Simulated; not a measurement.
All numbers below come from an electronic-structure code, DFT PBE, scalar-relativistic, plane waves, PAW. All cells share a 420 eV cutoff and Γ-centred k meshes spaced at most about 0.3 Å⁻¹ (about 0.25 or finer for metals, 2π included). No spin polarisation in the final relaxations.

These are static total energies at zero pressure.

Compare these two cells of Si3Ru, each relaxed at this level.

A. Space group I4/mmm (No. 139), tetragonal, a = 4.758 Å, c = 4.896 Å. Si on a site of symmetry -4m2 is surrounded by 2 Si at 2.45 Å, 4 Ru at 2.68 Å and 4 Si at 2.68 Å; Si on a site of symmetry 4/mmm is surrounded by 2 Ru at 2.45 Å and 8 Si at 2.68 Å; Ru has 2 Si at 2.45 Å and 8 Si at 2.68 Å.

B. Space group P4/mmm (No. 123), tetragonal, a = 4.265 Å, c = 3.042 Å. Si on a site of symmetry 4/mmm has 8 Si at 2.62 Å, 4 Ru at 3.02 Å and 2 Si at 3.04 Å; Si on a site of symmetry mmm is surrounded by 4 Ru at 2.62 Å, 4 Si at 2.62 Å and 6 Si at 3.02–3.04 Å; Ru is surrounded by 8 Si at 2.62 Å, 4 Si at 3.02 Å and 2 Ru at 3.04 Å.

**Question.** Which form is favoured at zero pressure, and by what margin per atom?

**Answer.** A is lower, by 161 meV/atom. A has space group I4/mmm (No. 139), 13.9 Å³/atom and no gap on its mesh; B has Si and Ru ordered on bcc sites, space group P4/mmm (No. 123), 13.8 Å³/atom and no gap. Counting Si atoms around Ru (those within 1.25 times the shortest such distance or 1.15 times the sum of covalent radii; a plus sign parts nearer from farther groups), A has Ru 2+8 and B has Ru 8+4. A holds Si–Si chains (shortest 2.45 Å); in B the shortest Si–Si distance is 2.62 Å, near bonding range too. Even the lower one lies +0.09 eV/atom against the reference forms of the elements (uncorrected), so neither is stable at this level. Both come from invented guesses. A third cell relaxed alike, in P4/mmm, lies 98 meV/atom below the lower of the two.

Cells relaxed within their symmetry can be saddle points.

Timing: 3 of the runs behind this (PBE cell relaxation; inputs of 4 atoms) took 50 to 84 s of wall time each, on one thread of Intel Xeon Platinum 8259CL (Skylake/Cascade Lake). Launch command: `dft run input.yaml --threads 1 --pin off --max-ram 2560MiB --backend cpu --events-out ev --progress --plain --runs-dir out`. The hosts were shared, so the times are rough. The program was a development build.
